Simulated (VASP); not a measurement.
# InAs: single point with PBE

**Experimental background.**

A printed reference work, data compilation reports, for a bulk crystal of InAs at 4.2 K: band gap 0.418 eV (direct).

InAs:

```
In As
1.0
     0.00000    3.09442    3.09442
     3.09442    0.00000    3.09442
     3.09442    3.09442    0.00000
In As
1 1
Direct
  0.00000 0.00000 0.00000
  0.25000 0.25000 0.25000
```

- Program: VASP 6.6.1
- Task: single point
- Functional: PBE
- Potentials or basis: VASP PAW PBE potentials, release 64 (In_d, As)
- Cutoff: 500 eV
- k mesh: 6 × 6 × 6
- Occupations: gaussian, width 0.05 eV
- Spin: no spin polarisation

| Item | Value |
| --- | --- |
| Pressure | 0.1 GPa |
| Band gap on the k mesh | zero (filled and empty bands touch) |

Levels at points of the mesh, in eV from the Fermi level:
```tsv
k point	band 6	band 7	band 8	band 9	band 10	band 11	band 12	band 13
(0.00, 0.00, 0.00)	-11.45	-0.57	-0.02	-0.02	-0.02	3.85	3.85	3.85
(0.50, 0.00, 0.00)	-10.19	-5.45	-0.91	-0.91	0.79	4.61	4.61	6.73
(0.50, 0.50, 0.00)	-9.72	-5.57	-2.12	-2.12	1.64	2.02	8.74	8.77
```

Run time: 11 s on 1 thread of Intel(R) Xeon(R) Processor (Emerald Rapids) (shared host), peak memory 0.18 GiB.

Measured gap of InAs: 0.418 eV (direct; 4.2 K; a printed reference work, data compilation). This calculation gives 0.00 eV (-0.42 eV). Spin-orbit coupling on As, In is left out. The value is that of PBE on a finite k mesh, which can miss the band edges, without temperature or zero-point motion. Semilocal functionals fall short of measured gaps as a rule.

Caveat: semilocal functionals underestimate gaps, and a narrow one can read as zero; spin-orbit coupling is left out, which moves the levels of the heavy elements.
